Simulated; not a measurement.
Start of a relaxation of GaSn3Te3N:

```cif
data_structure
_symmetry_space_group_name_H-M 'P4/mmm'
_symmetry_Int_Tables_number 123
_cell_length_a 3.7967
_cell_length_b 3.7967
_cell_length_c 12.1727
_cell_angle_alpha 90.000
_cell_angle_beta 90.000
_cell_angle_gamma 90.000
_cell_volume 175.46
loop_
_atom_site_label
_atom_site_type_symbol
_atom_site_symmetry_multiplicity
_atom_site_Wyckoff_symbol
_atom_site_fract_x
_atom_site_fract_y
_atom_site_fract_z
_atom_site_occupancy
Ga1 Ga 1 c 0.50000 0.50000 0.00000 1
Sn1 Sn 2 g 0.00000 0.00000 0.27111 1
Sn2 Sn 1 d 0.50000 0.50000 0.50000 1
Te1 Te 2 h 0.50000 0.50000 0.26817 1
Te2 Te 1 b 0.00000 0.00000 0.50000 1
N1 N 1 a 0.00000 0.00000 0.00000 1
```

All numbers below come from an electronic-structure code, DFT PBE, scalar-relativistic, plane waves, PAW. Cutoff 420 eV, Gaussian smearing, Γ-centred meshes. Cell and atoms relax first on a coarse mesh, the cell is then made exact in the group found at 0.06 to 0.08 Å, and last on a converged mesh; the steps can't lower the symmetry of their start. No spin polarisation.

A guess keeps its type if space group and coordination stay and the shape of the cell changes little (axis ratios within about 15 %, angles within 6°); the volume may change.

Question: Will the relaxed cell still be of the starting type?

Answer: It doesn't keep its type. The symmetry stays P4/mmm (No. 123). The volume per atom grows by 30.1 %, from 21.9 to 28.5 Å³. The shortest distance goes from 2.68 Å (Ga–N and Sn–Te) to 2.06 Å (Sn–N). The ratio c/a of the conventional cell changes by a factor of 0.89. Counting neighbours within 15 % of an atom's shortest distance, the start has Ga 4, N 4, Sn 5/6, Te 5/6 and the end Ga 6, N 2, Sn 1/6, Te 4/6. In detail, at the end Ga has 2 Te at 2.99 Å and 4 N at 3.05 Å; around Sn on a site of symmetry 4mm lie 1 N at 2.06 Å and 4 Te at 3.18 Å; Te on a site of symmetry 4mm has 1 Ga at 2.99 Å and 5 Sn at 3.16–3.18 Å; around N lie 2 Sn at 2.06 Å and 4 Ga at 3.05 Å; 2 more sites not described.

Space group P4/mmm (No. 123). a = 4.309 Å, b = 4.309 Å, c = 12.292 Å, α = 90.00°, β = 90.00°, γ = 90.00°
| atom | site | symmetry | x | y | z |
| --- | --- | --- | --- | --- | --- |
| Ga | 1c | 4/mmm | 0.5000 | 0.5000 | 0.0000 |
| Sn | 2g | 4mm | 0.0000 | 0.0000 | 0.1680 |
| Sn | 1d | 4/mmm | 0.5000 | 0.5000 | 0.5000 |
| Te | 2h | 4mm | 0.5000 | 0.5000 | 0.2431 |
| Te | 1b | 4/mmm | 0.0000 | 0.0000 | 0.5000 |
| N | 1a | 4/mmm | 0.0000 | 0.0000 | 0.0000 |

The zero of energy is the elements' standard structures at the same level (N₂ as a molecule); no fitted shifts are applied. The references include grey tin.

Question: At what energy does it end?

Answer: +0.13 eV/atom. The separate elements lie lower, so it is unstable against them.

The last run used an 8×8×4 mesh (in the run's order of axes) for its 8-atom cell and Gaussian smearing of 0.10 eV. Spin–orbit coupling, which can matter for Te, is left out. The reference form of Te is held partly by dispersion forces, which this level lacks. Symmetry constrained the relaxation, so the result can be a saddle point.

In counts of neighbours, a slash parts the counts of unlike sites.

Cost: 3 of the runs behind this (PBE cell relaxation; inputs of 8 atoms) took 45 s to 4 min of wall time each, on one thread of Intel Xeon Platinum 8175M (Skylake/Cascade Lake). Launch command: `dft run input.yaml --threads 1 --pin off --max-ram 2560MiB --backend cpu --events-out ev --progress --plain --runs-dir out`. The hosts were shared, and the program was a development build.
